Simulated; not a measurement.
Runs of the program on MoAs2. The structure is cubic, space group Fm-3m (No. 225). Conventional cell: a = 6.134 Å, b = 6.134 Å, c = 6.134 Å, α = 90.00°, β = 90.00°, γ = 90.00°. Around Mo (site symmetry m-3m) lie 8 As at 2.66 Å. As (site symmetry -43m) has 4 Mo at 2.66 Å as nearest neighbours. The cell was built by a generator and needn't be a form met in nature.

```csv
screening (1/Å),gap on the mesh (eV),pressure (GPa)
0.4,none,(b)
0.15,none,-4.7
0.2,none,-4.5
0.3,none,-3.9
0.6,none,-2.4
0.1,none,(a)
```

Alike in all rows: task single point; level HSE06 form with a typed share of exact exchange; potentials or basis built-in PAW; no spin polarisation; cell as given; k mesh 4 × 4 × 4; cutoff (eV) 420; smearing fermi-dirac 0.05 eV; the mesh is coarse, so values aren't converged.

Q: Estimate the missing entries.

A: (a) -4.9; (b) -3.4.

Caveats: all runs use coarse meshes; the PAW data sets come from PBE, with cores solved anew for the run's functional, which leaves a small shift of forces and pressure; the thresholds are loose for stress.

A k mesh can miss the band edges, and the runs leave out spin-orbit coupling on As, Mo.

A gap of «none» marks a metal or a gap under the smearing width.

Cost: 6 timed runs behind this (inputs of 3 atoms) took 16 to 26 s of wall time each (median 23 s), on one NVIDIA H100 GPU, with 2 threads of AMD EPYC 7R13 (Zen 3). The hosts were shared with other jobs. The program was a development build.
